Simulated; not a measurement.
Two states of NiCl2

```
CELL_PARAMETERS angstrom
5.63782 0.00000 0.00000
0.00000 5.63782 0.00000
0.00000 0.00000 3.70603
ATOMIC_POSITIONS crystal
Ni 0.00000 0.00000 0.00000
Ni 0.50000 0.50000 0.50000
Cl 0.30400 0.30400 0.00000
Cl 0.69600 0.69600 0.00000
Cl 0.80400 0.19600 0.50000
Cl 0.19600 0.80400 0.50000
```

Level: PBE, with U_eff = 6.48 eV on Ni d (all-electron-ortho-atomic projectors); 420 eV; 4×4×6 Γ-centred mesh; fermi-dirac occupations (width 0.1 eV); the program, fixed geometry.

State A: Ni1 up, Ni2 up (collinear spin). State B: Ni1 down, Ni2 up (collinear spin).

Which state is lower, and how do they differ?

State B is lower by 12.3 meV an atom at zero smearing.

| state | free energy (meV/atom) | largest moment in a small sphere (μB) | net moment (μB/cell) | gap on mesh (eV) | pressure (GPa) | largest force (eV/Å) |
| --- | --- | --- | --- | --- | --- | --- |
| A | 12.3 | 1.73 | 4.00 | 2.28 | 2.4 | 0.01 |
| B | 0.0 | 1.70 | 0.00 | 2.47 | 2.1 | 0.01 |

Origin: a known structure type with other elements, at an estimated volume, so it need not be a known compound. Caveats: gaps of Fe, Co and Ni magnets come out low on these datasets.

Run times: of two timed runs behind this (inputs of 6 atoms), the shorter took 44 s of wall time and the longer 1.8 min, on one thread of Intel Xeon Platinum 8488C (Sapphire Rapids). Launch command: `dft run input.yaml --threads 1 --pin off --max-ram 2560MiB --backend cpu --events-out ev --progress --plain --runs-dir out`. The hosts were shared, and the program was a development build.
